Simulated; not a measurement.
Rb2O in the antifluorite structure, relaxed with r2SCAN: space group Fm-3m (No. 225), cubic; a = 6.749 Å in the conventional setting, 25.62 Å³ an atom. O is surrounded by 8 Rb at 2.92 Å; Rb is surrounded by 4 O at 2.92 Å. The cell was then strained (x, y and z are the cube axes), with the atoms relaxed again; stress is positive in compression. The values are computed, spin-unpolarised, and not measurements.

- Uniaxial -1.17 % along z, other directions held: r2SCAN's stress changes by +0.77 GPa along the strain and +0.13 GPa across it.
- Isotropic -1.58 % on every length: the pressure changes by +1.49 GPa, and the HSE06 gap (X → Γ) goes from 2.681 to 2.864 eV.

Estimate C₁₁, C₁₂ and the bulk modulus from the uniaxial step.
With compression positive, C₁₁ ≈ −Δσ∥/ε = (-0.77)/(-0.0117) = 66 GPa and C₁₂ ≈ (-0.13)/(-0.0117) = 11 GPa; B = (C₁₁ + 2C₁₂)/3 = 29 GPa. A one-sided step carries third-order terms: it reads high by some per cent.

What bulk modulus does the isotropic step give?
Δ ln V = 3 ln(0.9842) = -0.0478, so B ≈ −ΔP/Δ ln V = 31 GPa, against 29 GPa from C₁₁ and C₁₂; one-sided steps of finite size carry third-order terms.

Give the volume deformation potential of that gap and its pressure coefficient.
a_V = ΔE_g/Δ ln V = (+0.183)/(-0.0478) = -3.83 eV; dE_g/dP = −a_V/B = +123 meV/GPa, with HSE06's gap and r2SCAN's modulus.

The meshes of the hybrids are coarse, so their gaps aren't converged to the digits shown.

Time and hardware: 9 timed runs behind this (inputs of 3 atoms) took 1.6 to 43 s of wall time each (median 9.9 s), on 2 to 4 threads of Arm Neoverse V1 (where recorded). Among them: r2SCAN single point (3 runs), 1.6 to 5 s each on 2 to 4 threads; r2SCAN relaxation, 11 s on 2 threads; HSE06 single point (2 runs), 14 to 43 s each on 2 to 4 threads. This isn't a like-for-like benchmark. Some hosts were shared, and the program was a development build.
